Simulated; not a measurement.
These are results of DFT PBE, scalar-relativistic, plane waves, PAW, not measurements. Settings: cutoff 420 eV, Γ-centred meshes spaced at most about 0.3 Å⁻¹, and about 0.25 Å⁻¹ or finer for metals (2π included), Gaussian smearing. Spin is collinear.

These are static total energies at zero pressure.

Two forms of Ti3RuO8 were relaxed alike.

A. (parallel moments up to 1.1 μB)

```yaml
crystal:
  lattice:
    - [4.65721, -2.96988, 0.00000]
    - [4.65721, 2.96988, 0.00000]
    - [-0.05277, 0.00000, 4.65543]
  atoms:
    - { symbol: Ti, position: [0.50000, 0.00000, 0.00000] }
    - { symbol: Ti, position: [0.00000, 0.50000, 0.00000] }
    - { symbol: Ti, position: [0.00000, 0.00000, 0.50000] }
    - { symbol: Ru, position: [0.50000, 0.50000, 0.50000] }
    - { symbol: O, position: [0.65566, 0.14673, 0.69862] }
    - { symbol: O, position: [0.14673, 0.65566, 0.69862] }
    - { symbol: O, position: [0.85327, 0.34434, 0.30138] }
    - { symbol: O, position: [0.34434, 0.85327, 0.30138] }
    - { symbol: O, position: [0.34918, 0.34918, 0.19687] }
    - { symbol: O, position: [0.84580, 0.84580, 0.19426] }
    - { symbol: O, position: [0.65082, 0.65082, 0.80313] }
    - { symbol: O, position: [0.15420, 0.15420, 0.80574] }
```

B. (parallel moments up to 1.1 μB)

```yaml
crystal:
  lattice:
    - [3.44893, 1.99124, 2.86396]
    - [-3.44893, 1.99124, 2.86396]
    - [0.00000, -3.98248, 2.86396]
  atoms:
    - { symbol: Ti, position: [0.50000, 0.00000, 0.00000] }
    - { symbol: Ti, position: [0.00000, 0.50000, 0.00000] }
    - { symbol: Ti, position: [0.00000, 0.00000, 0.50000] }
    - { symbol: Ru, position: [0.50000, 0.50000, 0.50000] }
    - { symbol: O, position: [0.84152, 0.34376, 0.66014] }
    - { symbol: O, position: [0.66014, 0.84152, 0.34376] }
    - { symbol: O, position: [0.34376, 0.66014, 0.84152] }
    - { symbol: O, position: [0.15610, 0.15610, 0.15610] }
    - { symbol: O, position: [0.15848, 0.65624, 0.33986] }
    - { symbol: O, position: [0.33986, 0.15848, 0.65624] }
    - { symbol: O, position: [0.65624, 0.33986, 0.15848] }
    - { symbol: O, position: [0.84390, 0.84390, 0.84390] }
```

Question: Which is lower in energy, and by how much?

Answer: A is lower, by 190 meV/atom. A has Ti and Ru ordered on rutile sites, space group C2/m (No. 12), 10.7 Å³/atom and no gap on its mesh; B has Ti and Ru ordered on pyrite sites, space group R-3 (No. 148), 9.8 Å³/atom and no gap. Counting O atoms around Ru and Ti (those within 1.25 times the shortest such distance or 1.15 times the sum of covalent radii, 1.27 where that leaves under three), A and B both have Ti 6, Ru 6. The lower one is the more open, so pressure narrows the difference. Both come from invented guesses.

Another magnetic order may lie lower. Cells relaxed within their symmetry can be saddle points.
